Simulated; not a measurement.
A run on Al3BSb4, ordered on the zincblende lattice (R3m) with 8 atoms a cell left the output below. The cell was relaxed beforehand with r2SCAN.

The cell:
```
CELL_PARAMETERS angstrom
2.10752 1.21678 13.89915
-2.10752 1.21678 13.89915
0.00000 -2.43356 13.89915
ATOMIC_POSITIONS crystal
B 0.00125 0.00125 0.00125
Al 0.25395 0.25395 0.25395
Al 0.50013 0.50013 0.50013
Al 0.74630 0.74630 0.74630
Sb 0.31814 0.31814 0.31814
Sb 0.56392 0.56392 0.56392
Sb 0.81009 0.81009 0.81009
Sb 0.05622 0.05622 0.05622
```

The output, standing remarks left out:
```
scf.n_extra_bands = 6 over 36 filled bands (N_el = 72.0): the run solves 42 bands
Pseudopotential: B, paw, valence charge 3, recommended cutoff 420 eV (normal)
Pseudopotential: Al, paw, valence charge 3, recommended cutoff 420 eV (normal)
Pseudopotential: Sb, paw, valence charge 15, recommended cutoff 420 eV (normal)
Functional definition: PBE
Crystal: 8 atoms, lattice volume = 213.857 Å³
Basis set: ecut = 420 eV, 4175 PW (Γ), FFT grids on a1−a3, a2−a3, a3
Bands: 42, of which v1, the nominal top of the filled ones, is band 36 counted from 1 (35 counted from 0)
Symmetry: 6 space group operations
Space group: R3m (ITA 160)
k-points: 65 of 512 (time reversal used)
preconditioner: auto → LDOS  [metal: Δε(μ)=0.036 eV  σ=0.020 eV  ℏωp=14.4 eV  β→1.0]
SCF 1 converged in 10 iterations: F = -27705.565639 eV  dr2 = 8.97e-8
Free energy (F): -27705.565639 eV
Internal energy: -27705.565107 eV  (E = F + TS)
E sigma→0 (E₀):  -27705.565373 eV
Entropy (-TS):   -0.000532 eV (-0.067 meV/atom)
Fermi energy:    6.899129 eV
--- Per-component energies (eV) ---
  E_band       = -797.754732
  E_kinetic    = 938.766640
  E_local      = -7673.904768
  E_nonlocal   = 1499.289526
  E_hartree    = 3474.421677
  E_xc         = -700.713682
  E_vxc        = -504.547332
  E_paw        = -19790.339576
  E_vpaw       = -2006.194870
  E_ewald      = -5453.084909
  E_smearing   = -0.000532
--- Forces (eV/Å), atoms counted from 1 ---
  atom   1  B       0.00000      0.00000    -0.04975
  atom   2  Al      0.00000      0.00000      0.02430
  atom   3  Al      0.00000      0.00000      0.02459
  atom   4  Al      0.00000      0.00000      0.03642
  atom   5  Sb      0.00000      0.00000      0.09916
  atom   6  Sb      0.00000      0.00000    -0.02532
  atom   7  Sb      0.00000      0.00000    -0.02743
  atom   8  Sb      0.00000      0.00000    -0.08203
--- Stress (GPa, compression-positive) ---
        1.066248       0.000000       0.000000
        0.000000       1.066248       0.000000
        0.000000       0.000000       1.298917
  P = ⅓ Tr σ = 1.1438 GPa (11.438 kbar)
--- Band table (eV; the first three rows and the last of 65) ---
  k-point 0: bands = […, 6.2233, 6.4646, 6.4646, 6.6382, 6.6777, 6.9510, 6.9510, 8.7385, 8.8168, 9.0177, …]
  k-point 1: bands = […, 5.5193, 5.7216, 5.8650, 6.3824, 6.5284, 6.6683, 7.6401, 9.0686, 9.3199, 9.5214, …]
  k-point 2: bands = […, 4.6592, 4.9539, 5.3279, 5.9898, 6.0312, 6.1870, 7.9375, 8.5680, 9.0023, 9.3242, …]
  k-point 64: bands = […, 6.1562, 6.1562, 6.6374, 6.6374, 6.8173, 6.8276, 6.8276, 8.7094, 9.0952, 9.3958, …]
```

**Question.** Which of these blocks stood in the input: relax, gw, phonons, dielectric, magnetization (spin_orbit)?

**Answer.** None of them. A single point prints forces and stress when the output block asks for them.

**Question.** Which k mesh was typed?

**Answer.** 8×8×8, Γ-centred.

**Question.** How were the bands filled?

**Answer.** With smearing of width σ = 0.02 eV (Fermi-Dirac in this run).

PBE gives no gap: the lowest nominally empty band dips 0.12 eV below the top of the last filled one (its bottom at T, the top at Γ), so the cell is a metal or semimetal at this level.

Run as `dft run input.yaml --threads 4 --pin off --max-ram 6451MiB --backend cpu --events-out ev --progress --plain --runs-dir out`. Wall time 17 s on 4 threads of Intel(R) Xeon(R) Platinum 8488C (Sapphire Rapids) (shared host), load about 0.5 per core; peak host memory 0.83 GiB.

No spin polarisation and no zero-point or thermal motion; the cell was built from a prototype and may be hypothetical.

Spin-orbit coupling is left out, which matters wherever the heavy atoms make up the band edges.

Where bands overlap, v1 and c1 are numbered by the electron count and aren't everywhere filled or empty.
